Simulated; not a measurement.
The calculation used DFT PBE, scalar-relativistic, plane waves, PAW. Cutoff 420 eV, Γ-centred meshes of about 0.25 Å⁻¹ or finer for metals and 0.3 Å⁻¹ for insulators (2π included), Gaussian smearing. No spin polarisation.

These are static total energies at zero pressure.

Two relaxed structures of Ge6Pd:

A.

```xyz
7
Lattice="-1.9928 1.9928 8.7232 1.9928 -1.9928 8.7232 1.9928 1.9928 -8.7232" Properties=species:S:1:pos:R:3 pbc="T T T"
Ge    1.9928    0.0000    7.0389
Ge    0.0000    1.9928    7.0389
Ge    1.9928    0.0000    1.6843
Ge    0.0000    1.9928    1.6843
Ge    1.9928    0.0000    4.3616
Ge    0.0000    1.9928    4.3616
Pd    0.0000    0.0000    0.0000
```

B.

```xyz
14
Lattice="4.3005 -4.2343 0.0000 4.3005 4.2343 0.0000 0.0000 0.0000 7.4364" Properties=species:S:1:pos:R:3 pbc="T T T"
Ge    4.3005   -2.9389    0.2367
Ge    4.3005   -2.9389    3.4815
Ge    4.3005    2.9389    7.1997
Ge    4.3005    2.9389    3.9549
Ge    6.2035   -1.8828    1.8591
Ge    2.3974    1.8828    5.5773
Ge    6.2035    1.8828    5.5773
Ge    2.3974   -1.8828    1.8591
Ge    5.6650    0.0000    0.0000
Ge    5.6650    0.0000    3.7182
Ge    2.9360    0.0000    0.0000
Ge    2.9360    0.0000    3.7182
Pd    4.3005   -1.4794    5.5773
Pd    4.3005    1.4794    1.8591
```

Problem. Which form is favoured at zero pressure, and by what margin per atom?

Solution. B is lower, by 56 meV/atom. A has space group I4/mmm (No. 139), 19.8 Å³/atom and no gap on its mesh; B has space group Cmcm (No. 63), 19.3 Å³/atom and no gap. Counting Ge atoms around Pd (those within 1.25 times the shortest such distance or 1.15 times the sum of covalent radii), A and B both have Pd 8. B holds Ge–Ge nets (shortest 2.63 Å); in A the shortest Ge–Ge distance is 2.68 Å, near bonding range too. Even the lower one lies +0.04 eV/atom against the reference forms of the elements (uncorrected), so neither is stable at this level. Both come from trial cells of a structure search, whose lowest cell (P-3m1, 23.0 Å³/atom) lies 57 meV/atom below the lower of the two.

Trial moments fell under 0.15 μB along the way in I4/mmm and Cmcm; another start might hold them. Cells relaxed within their symmetry can be saddle points. Some candidate types were left out of the draw beforehand, so a known form may be missing.

Wall-clock times with 7 to 14 atoms in the input, where recorded: PBE single point (2 runs), 31 to 50 s each; PBE cell relaxation (3 runs), 1.9 to 5.1 min each. They ran on one thread of Intel Xeon 6975P-C (Granite Rapids). Launch command: `dft run input.yaml --threads 1 --pin off --max-ram 2560MiB --backend cpu --events-out ev --progress --plain --runs-dir out`. Each time covers all that its run computed. The hosts were shared, and the program was a development build.
